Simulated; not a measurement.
Relaxed sheet of GdN:

```yaml
crystal:
  lattice:
    - [3.33463, 0.00000, 0.00000]
    - [0.00000, 3.33463, 0.00000]
    - [0.00000, 0.00000, 28.00000]
  periodic: [true, true, false]
  atoms:
    - { symbol: Gd, position: [0.00000, 0.00000, 0.50000] }
    - { symbol: N, position: [0.50000, 0.50000, 0.50000] }
```

Level of theory: DFT PBE+D3(BJ), scalar-relativistic, plane waves, PAW. Cutoff 420 eV; k points 12×12×1 on the computed 2-atom cell (Γ-centred); Gaussian smearing, width 0.10 eV; collinear spin with starting moments 7.5 0.0 μB. No periodic images along c.

Atoms relax at each strain; gaps are the least on the k mesh and, where one was run, the band path; stress is positive in compression; a small gap beside an unstrained semimetal counts as not resolved, since a crossing can lie between the k points. Unstrained, the gap is none (metal or semimetal) and the thickness 0.000 Å.

Under strain along x (y held):

```json
{"strain (%)": "-2", "ΔE (meV/cell)": "18.2", "σxx (N/m)": "2.68", "σyy (N/m)": "0.86", "gap": "none (metal or semimetal)", "thickness (Å)": "0.000"}
{"strain (%)": "+2", "ΔE (meV/cell)": "17.5", "σxx (N/m)": "-2.44", "σyy (N/m)": "-0.70", "gap": "none (metal or semimetal)", "thickness (Å)": "0.000"}
{"strain (%)": "+5", "ΔE (meV/cell)": "?", "σxx (N/m)": "?", "σyy (N/m)": "?", "gap": "?", "thickness (Å)": "?"}
```

**Question.** Fill in the missing row.

**Answer.** ΔE (meV/cell): 103.0, σxx (N/m): -5.73, σyy (N/m): -1.47, gap: none (metal or semimetal), thickness (Å): 0.000.

The state reached may not be the lowest one. Spin-orbit coupling is left out, which matters for the bands of heavy elements. Without a Hubbard U the f levels lie too near the Fermi level, so gaps, band edges and the localisation of f electrons are unreliable. The sheet is a generated trial structure of the square type, which may not exist. Semilocal functionals without U can misjudge the magnetic state of such a slab.

The stresses at ±2 % give C11 = 128 N/m along the strain and C12 = 39 N/m across it. The energy's curvature, (ΔE₊ + ΔE₋)/(ε²·A) with A = 11.12 Å², gives 129 N/m for C11.

Wall times with 2 atoms in the input, where recorded: PBE+D3(BJ) relaxation (3 runs), 29 to 32 s each; PBE+D3(BJ) cell relaxation, 32 s. They ran on 2 threads of Intel Xeon 6975P-C (Granite Rapids). Launch command: `dft run input.yaml --threads 2 --pin off --max-ram 4096MiB --backend cpu --events-out ev --progress --plain --runs-dir out`. The times give a sense of scale, and aren't a controlled comparison. The hosts were shared, so the times are rough. The program was a development build.
